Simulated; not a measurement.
Method: DFT PBE, scalar-relativistic, plane waves, PAW. All cells share a 420 eV cutoff and Γ-centred k meshes spaced at most about 0.3 Å⁻¹ (about 0.25 or finer for metals, 2π included). No spin polarisation.

All energies are static (0 K, no zero-point motion).

Two relaxed structures of SiP5:

A.

```xyz
12
Lattice="3.4391 0.0000 0.0000 -1.7196 2.9784 0.0000 0.0000 0.0000 25.2665" Properties=species:S:1:pos:R:3 pbc="T T T"
Si    0.0000    0.0000   24.0917
Si    0.0000    0.0000    1.1747
P     1.7196    0.9928   23.0417
P     0.0000    1.9856    2.2248
P     0.0000    1.9856   18.6563
P     0.0000    0.0000   17.4967
P     1.7196    0.9928    6.6102
P     0.0000    0.0000    7.7698
P     1.7196    0.9928   15.6136
P     0.0000    1.9856   14.4527
P     0.0000    1.9856    9.6529
P     1.7196    0.9928   10.8138
```

B.

```xyz
6
Lattice="2.9875 -5.1963 0.0000 2.9875 5.1963 0.0000 -1.9935 0.0000 3.1972" Properties=species:S:1:pos:R:3 pbc="T T T"
Si   -0.0105    0.0000    0.1330
P     0.9991    1.7339    3.1592
P     2.0130    3.5057    2.0642
P     0.9991   -1.7339    3.1592
P     2.0130   -3.5057    2.0642
P     1.9457    0.0000    2.0490
```

Task: Which would you expect to be lower, and how large is the difference?

Result: A is lower, by 43 meV/atom. A has space group P-3m1 (No. 164), 21.6 Å³/atom and no gap on its mesh; B has space group Cm (No. 8), 16.5 Å³/atom and no gap. Counting P atoms around Si (those within 1.25 times the shortest such distance or 1.15 times the sum of covalent radii, 1.27 where that leaves under three; a plus sign parts nearer from farther groups), A has Si 3 and B has Si 3+3. A holds Si–Si pairs (shortest 2.35 Å) and P–P nets (shortest 2.30 Å); B holds P–P nets (shortest 2.26 Å). In A, Si has 3 P at 2.25 Å and 1 Si at 2.35 Å; P on its first site has 3 Si at 2.25 Å; P on its second site has 3 P at 2.30 Å; 3 more sites not described. In B, around Si lie 3 P at 2.35–2.40 Å and 3 P at 2.74 Å; P on a site of symmetry 1 has 3 P at 2.26–2.32 Å and 3 P at 2.91–2.92 Å; P on a second site of symmetry 1 has 2 P at 2.26–2.32 Å, 1 Si at 2.35 Å and 1 Si at 2.74 Å; 1 more site not described. Both come from invented guesses.

Weakly bound directions are ill-defined at this level, which has no dispersion term (P-3m1), and this can change margins and order among such cells. In Cm an odd number of electrons in the primitive cell allows no gap without spin; a larger cell or a magnetic state could open one. Cells relaxed within their symmetry can be saddle points.
